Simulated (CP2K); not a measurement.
AlCl:

```
Al Cl
1.0
     4.02858    0.00000    0.00000
     2.01429    3.48885    0.00000
     2.01429    1.16295    3.28932
Al Cl
1 1
Direct
  0.50000 0.50000 0.50000
  0.00000 0.00000 0.00000
```

The cell was built by a generator and needn't be a form met in nature.

Program: CP2K 2026.2. Alike in all runs: task single point; level PBE; no spin polarisation; cell as given; k mesh 8 × 8 × 8; smearing fermi-dirac 0.05 eV.

Problem. Order these runs on this cell by their pressure, lowest first.
A. potentials or basis POTENTIAL_UZH Al GTH-PBE-q3, Cl GTH-PBE-q7; ccGRB-D basis; ADDED_MOS [10]
B. potentials or basis GTH_POTENTIALS Al GTH-PBE-q3, Cl GTH-PBE-q7; DZVP-MOLOPT-SR-GTH basis; ADDED_MOS [10]
C. potentials or basis GTH_POTENTIALS Al GTH-PBE-q3, Cl GTH-PBE-q7; SZV-MOLOPT-SR-GTH basis; ADDED_MOS [3]

Solution. B (5.7 GPa), A (7.4 GPa), C (12.3 GPa).

Caveats: the basis of atomic orbitals isn't converged, which shifts pressures, moduli and gaps; a minimal basis gives rough bond lengths, pressures and levels (some runs).

Cost: 3 timed runs behind this (PBE single point; inputs of 2 atoms) needed 4.1 to 11 s of wall time each, on one thread of Arm Neoverse V2. Launch command: `OMP_NUM_THREADS=1 cp2k.psmp -i alcl_scf.inp -o alcl_scf.out`. The hosts were shared with other jobs.
